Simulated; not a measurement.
# SnGeTe2: the cell at several levels of theory

Cell and atoms of SnGeTe2, ordered on the rocksalt lattice (R-3m) with 4 atoms a cell are relaxed in turn with PBE and r2SCAN. This is a trial cell built on a prototype, not taken from a measured structure, and it needn't be the compound's ground state.

The runs shown are made with an electronic-structure code. PAW datasets, plane waves, zero pressure. These are computed values for a spin-unpolarised cell that may be hypothetical; none is a measurement.

### 1 The structure to begin with

This is the cell as the run starts from it, not yet at rest; its lengths are not the crystal's.

The symmetry is R-3m (No. 166, trigonal); a = 4.032 Å, c = 19.754 Å in the conventional setting, 23.18 Å³ an atom. Ge has 6 Te at 2.85 Å; Sn has 6 Te at 2.85 Å; Te has 3 Ge at 2.85 Å and 3 Sn at 2.85 Å.

As a file:

```
CELL_PARAMETERS angstrom
2.01609 1.16399 6.58451
-2.01609 1.16399 6.58451
0.00000 -2.32798 6.58451
ATOMIC_POSITIONS crystal
Ge 0.00000 0.00000 0.00000
Sn 0.50000 0.50000 0.50000
Te 0.25000 0.25000 0.25000
Te 0.75000 0.75000 0.75000
```

### 2 Relaxing with PBE

Contents of input.yaml:

```yaml
crystal:
  lattice:
    - [2.0160855304, 1.1639875237, 6.5845077697]
    - [-2.0160855304, 1.1639875237, 6.5845077697]
    - [0.0, -2.3279750474, 6.5845077697]
  atoms:
    - { symbol: Ge, position: [1.0, 0.0, 0.0] }
    - { symbol: Sn, position: [0.5, 0.5, 0.5] }
    - { symbol: Te, position: [0.25, 0.25, 0.25] }
    - { symbol: Te, position: [0.75, 0.75, 0.75] }
kpoints:
  mp_grid: { grid: [6, 6, 6] }
hamiltonian:
  xc: pbe
scf:
  occupations: { method: fermi_dirac, width: 0.02 }
relax:
  f_tol: 0.005
  cell: {}
output:
  write_density: true
  write_potential: true
  elf: true
  volumetric_format: npy
```

The run is started by

```console
$ dft run input.yaml --threads 2 --pin off --max-ram 2211MiB --backend cpu --events-out ev --progress --plain --runs-dir out
```

Further steps of the session: Relaxing with r2SCAN.

What does the calculation give? Wanted: for each run, a; c; volume; space group; SCF geometries.

As calculated:

| level | a (Å) | c (Å) | volume (Å³/atom) | space group | SCF geometries |
| --- | --- | --- | --- | --- | --- |
| PBE | 4.387 | 21.578 | 29.972 | R-3m | 8 |
| r2SCAN | 4.362 | 21.444 | 29.445 | R-3m | 5 |

What this shows: The first relaxation changed the volume by +29.3 % from the start. The volume runs from r2SCAN (least) to PBE (most), a spread of 1.8 %, or 0.6 % in length if all axes shared it alike.

Wall time of the runs with 4 atoms in the input: PBE relaxation, 28 s; r2SCAN relaxation, 35 s. They ran on 2 threads of AMD EPYC 7R43 (Zen 3). Each time covers all that its run computed. The hosts were shared, so the times are rough. The program was a development build.
